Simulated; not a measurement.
**Run, TiRu**

input.yaml

```yaml
crystal:
  lattice:
    - [3.162873, 0.0, 0.0]
    - [0.0, 3.162873, 0.0]
    - [0.0, 0.0, 3.162873]
  atoms:
    - { symbol: Ru, position: [0.0, 0.0, 0.0] }
    - { symbol: Ti, position: [0.5, 0.5, 0.5] }
  symmetry: { tolerance: 0.0003 }
kpoints:
  mp_grid: { grid: [8, 8, 8], shift: [0, 0, 0] }
  band_path:
    path:
      - [0.0, 0.0, 0.0]
      - [0.0, 0.5, 0.0]
      - [0.5, 0.5, 0.0]
      - [0.0, 0.0, 0.0]
      - [0.5, 0.5, 0.5]
      - [0.0, 0.5, 0.0]
      - [0.5, 0.5, 0.5]
      - [0.5, 0.5, 0.0]
    npoints: 8
magnetization:
  spin_polarized: false
scf:
  occupations: { method: fermi_dirac, width: 0.0114 }
  lower_state_search: "off"
  max_iter: 200
hamiltonian:
  pseudopotentials: { kind: paw }
  xc: r2scan
basis:
  ecutwfc: 500
  fft_grid_basis: typed
output:
  forces: true
  stress: true
  eigenvalues: true
  bader: true
  populations: true
  elf: true
  write_potential: true
  volumetric_format: npy
  dos:
    e_range: [-12, 8]
    de: 0.05
    projected: { site_lists: { Ru: [Ru], Ti: [Ti] } }
checkpoint:
  read: saved_state
```

The run starts from an earlier solution of this cell. 

Output (shortened):

```
Pseudopotentials: kind: paw
Pseudopotential: Ru, paw, valence charge 16, recommended cutoff 500 eV (meta_gga), Ru.paw
Pseudopotential: Ti, paw, valence charge 12, recommended cutoff 500 eV (meta_gga), Ti.paw
Functional definition: r2SCAN
  exchange = r2scan_x(k0 = k0, k1 = k1, a1 = a1)
  correlation = r2scan_c
Crystal: 2 atoms, lattice volume = 31.641 Å³
Basis set: ecut = 500 eV, 799 PW (Γ), exchange–correlation on 96×96×96 points (64 copies of the dense FFT grid, shifted against one another)
Bands: 18, of which v1, the nominal top of the filled ones, is band 14 counted from 1 (13 counted from 0)
Symmetry: 48 space group operations
Space group: Pm-3m (ITA 221), of the structure as read, at distance tolerance 9.5e-4 Å
k-points: 35 of 512
Initial density: read from a saved state, or passed on in memory by an earlier SCF of this step, an earlier step, the calling program or the single point that the run made first
Functional: x = r2scan, c = r2scan; τ floored in thin density (d = 2e-4 eV/Å³)
Free energy (F): -8396.5989 eV
Harris-Foulkes:  -8396.5989 eV  (|F-HF|=3.65e-8)
Internal energy: -8396.5980 eV  (E = F + TS)
E sigma→0 (E₀):  -8396.5984 eV
Entropy (-TS):   -0.0009 eV (-0.450 meV/atom)
Fermi energy:    17.4405 eV
--- Stress (GPa, compression-positive) ---
      -17.6384       0.0000       0.0000
        0.0000     -17.6384       0.0000
        0.0000       0.0000     -17.6384
  P = ⅓ Tr σ = -17.6384 GPa (-176.384 kbar)
--- Löwdin populations: 2 sites ---
  site symbol       q [e]
     0     Ru     16.2303
     1     Ti     11.5243
  spilling = 0.0088 (of n_electrons = 28.0000)
--- Bader charges: 2 sites ---
  site symbol  charge [e]  shift [e]
     0     Ru     -1.4646     0.0043
     1     Ti      1.4646     0.0043
```

Origin: a known structure type with other elements, at an estimated volume, so it need not be a known compound. Caveats: atoms or cell far from equilibrium.

Run time: the run behind this (2 atoms in its input) took 11 s on one thread (processor not recorded). The program was a development build.
